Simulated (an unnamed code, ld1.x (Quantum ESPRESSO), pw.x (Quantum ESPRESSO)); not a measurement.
## Fe: does the RRKJ potential hold in the solid?

iron (Fe), norm-conserving RRKJ (Kleinman–Bylander form), made with ld1.x (Quantum ESPRESSO) 7.5 (LDA (PW92), scalar-relativistic). Core [Ar], reference 3d6 4s2 4p0. Waves: 4p (bound, empty): rc 2.20 bohr; 3d (bound): rc 1.30 bohr; 4s (bound): rc 1.75 bohr. Local part: the s channel. Core correction: Bessel-smoothed model core inside 0.48 bohr.

Atomic tests: cutoffs needed: 100 Ry and 140 Ry (the cutoffs (Ry, on a coarse ladder) from which the occupation-weighted sum of valence levels, in a spherical-Bessel basis at the reference potential, stays within 10 and 1 mRy of its value at 400 Ry); ghost test: no extra level below or beside the all-electron valence levels (p, d, s, f tested) (spherical-Bessel basis up to 400 Ry, 20 bohr box); configuration tests: 1 of 9 tests not solved or not reliable.

Crystal test: sc Fe in pw.x 7.5, no spin, 15³ k-points, Fermi–Dirac smearing 0.01 Ry, cutoffs 170/680 Ry. The reference is all-electron LAPW (unnamed code) with the same functional, mesh and smearing; V0 and B0 come from Birch–Murnaghan fits to the pressures at five volumes. Errors are pseudo minus all-electron; Δ is the rms difference of the E(V) curves that follow from these fits, minima aligned, over ±6 % about the mean V0. Mesh and smearing are coarse, so the numbers serve the comparison and aren't converged zero-temperature values; the lattice is a test structure that the element need not adopt. Spin polarisation and strong correlation are left out, which matters for this element.

```
V (Å³/atom)  P all-electron (GPa)  P pseudo (GPa)
     10.308                 14.64           35.91
     10.580                  6.95           26.33
     10.851                  0.24           17.92
     11.122                 -5.61           10.54
     11.394                -10.70            4.07
```

All-electron: a0 = 2.215 Å (V0 = 10.86 Å³/atom), B0 = 249.1 GPa.

Pseudopotential: mean pressure error (GPa): +17.85. The pressure does not cross zero within the volumes sampled, so no fit is given. The largest radius (2.20 bohr) exceeds half the bond length (2.09 bohr), so the spheres overlap, which is one possible source of error among others. This is a poor potential for the solid. Atomic configuration tests: 1 of 9 tests not solved or not reliable.

At the middle volume, how do free energy and pressure move when the wave cutoff is lowered (ecutrho kept at four times it)?

```
cutoff (Ry)  shift of F (meV/atom)  shift of P (GPa)
         76                +3537.6           -338.78
        102                  +53.8             -7.37
        136                  +14.0             -1.62
```

The run at the middle volume (120 k-points, 7 iterations) took about 25 s on one core of a shared host (Neoverse-V2, 32 threads, 247 GiB, load 10).
